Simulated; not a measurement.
## Which arrangement of a defect in cubic perovskite SrHfO3 is lowest?

Calculated with an electronic-structure code (density functional theory, PAW, plane waves); no spin–orbit coupling unless a column names it. Supercell Sr6Sc2Hf8O24, charge 0, a = 8.211 Å, b = 8.211 Å, c = 8.211 Å, α = 90.00°, β = 90.00°, γ = 90.00°, the single k point (¼, ¼, ¼) without its symmetry partners. All starts hold the same atoms, so total energies compare directly. Each was relaxed with PBEsol in a fixed cell; other functionals are single points on PBEsol atoms.

Starts (places in fractions of the cell):
- start 1: Sc started on a Sr site and Sc started on a Sr site, 5.81 Å apart on the ideal sites at (0.500, 0.500, 0.500; 0.000, 0.000, 0.500)
- start 2: Sc started on a Sr site and Sc started on a Sr site, 4.11 Å apart on the ideal sites at (0.500, 0.500, 0.500; 0.000, 0.500, 0.500)
- start 3: Sc started on a Sr site and Sc started on a Sr site, 7.11 Å apart on the ideal sites at (0.500, 0.500, 0.500; 0.000, 0.000, 0.000)

Problem. Which start is likely to end lowest, and by about how much?

Solution. PBEsol: start 3, by 0.15 eV over the next; r²SCAN: start 1, by 0.16 eV over the next.

| start | PBEsol energy above the lowest (eV) | r²SCAN energy above the lowest (eV) | moment (μB; PBEsol, r²SCAN) | nearest atoms at the end (Å) |
| --- | --- | --- | --- | --- |
| start 1 | 0.15 | 0.00 | 2.0; 2.0 | O 2.10, O 2.24, O 2.26, O 2.27 |
| start 2 | 0.34 | 0.31 | 2.0; 2.0 | O 2.14, O 2.15, O 2.16, O 2.16 |
| start 3 | 0.00 | 0.16 | 0 (no spin) | O 2.05, O 2.17, O 2.21, O 2.23 |

The functionals disagree on the lowest. By r²SCAN the Boltzmann weight of the second against the lowest is about 0.2 at 1000 K, before site counts and vibrations. In start 2 the two lie half a cell apart, so each meets a partner on both sides. By r²SCAN, against the pair started farthest apart (start 3), the nearest (start 2) lies 0.15 eV higher, and the lowest (start 1) binds by 0.16 eV; the far pair isn't yet free of its partner and images. Start 3 ran without spin and the others with it, so the order mixes two treatments.

Nearest atoms count from the first placed atom, else from the first vacant site. Each end is a point of small forces, not tested as a minimum, and a lower structure may exist that no start reached. The ideal cubic host may itself distort, and open points of one kind can be equal by symmetry.

Run times: 6 timed runs behind this (inputs of 40 atoms) took 5.2 s to 4.2 min of wall time each (median 24 s), on 7 to 8 threads of Arm Neoverse V2, plus one NVIDIA GB200 GPU for 4 of the runs. For example: r2SCAN single point (3 runs), 5.2 to 23 s each on 7 to 8 threads, plus one NVIDIA GB200 GPU for 2 of the runs; PBEsol relaxation (2 runs), 28 s to 4.2 min each on 7 to 8 threads, plus one NVIDIA GB200 GPU for one of the runs. Launch command of the longest: `dft run in.yaml --threads 7 --pin off --max-ram 13300MiB --runs-dir r --events-out ev --progress --plain`. Each time covers all that its run computed. The machines were shared, so the times are rough. The program was a development build.
